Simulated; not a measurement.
Below is a relaxed structure of Li₃P. The cell was found from a structure generator's guess, not taken from experiment.

Computed with DFT PBE, scalar-relativistic, plane waves, PAW. Cutoff 420 eV, Γ-centred mesh, Gaussian smearing, no spin polarisation.

```xyz
16
Lattice="-3.1001 3.1001 11.0567 3.1001 -3.1001 11.0567 3.1001 3.1001 -11.0567" Properties=species:S:1:pos:R:3 pbc="T T T"
Li    1.5912   -1.5089    5.5283
Li    4.6090   -1.5089    5.5283
Li    1.5912    1.5089    5.5283
Li    4.6090    1.5089    5.5283
Li    1.5501    3.1001    8.2925
Li   -1.5501    3.1001    8.2925
Li    0.0000    4.6502    2.7642
Li    0.0000    1.5501    2.7642
Li    1.5089    1.5089   11.0567
Li   -1.5089    1.5089   11.0567
Li    1.5089   -1.5089   11.0567
Li    1.5912    1.5912    0.0000
P     0.0000    0.0000   17.5269
P     0.0000    3.1001    0.9420
P     0.0000    0.0000    4.5864
P     0.0000    3.1001   10.1147
```

Energies over the elements count from the elements' standard structures at the same level, with no fitted energy shifts. The references include black phosphorus.

Question: What space group does it have?

Answer: I4_1/amd (No. 141). Conventional cell: a = 6.200 Å, c = 22.113 Å. Li on a site of symmetry 2 has 2 P at 2.39 Å; around Li on a site of symmetry 2/m lie 2 P at 2.39 Å; P is surrounded by 6 Li at 2.39 Å.

Question: How far does it lie from the elements in energy?

Answer: −0.474 eV/atom. It lies below the elements, which doesn't yet make it stable against other compounds or structures.

Question: Is it a metal?

Answer: No, the gap on the 6×6×6 mesh is 1.84 eV.

Question: From what recipe could a structure generator have reached it?

Answer: One such recipe: 6-connected net, bridging atoms on its edges, bridges bent (I4_1/amd, No. 141). Other recipes can lead to the same cell.

The last run used a 6×6×6 mesh for its 16-atom cell and Gaussian smearing of 0.02 eV. Kohn–Sham gaps at this level usually fall short of measured ones. The reference form of P is held partly by dispersion forces, which this level lacks. Symmetry constrained the relaxation, so the result can be a saddle point.

Wall times with 16 atoms in the input, where recorded: PBE single point, 15 s; PBE cell relaxation (2 runs), 86 s to 3.3 min each. They ran on one thread of Arm Neoverse V2. Launch command: `dft run input.yaml --threads 1 --pin off --max-ram 2560MiB --backend cpu --events-out ev --progress --plain --runs-dir out`. Each time covers all that its run computed. The hosts were shared, and the program was a development build.
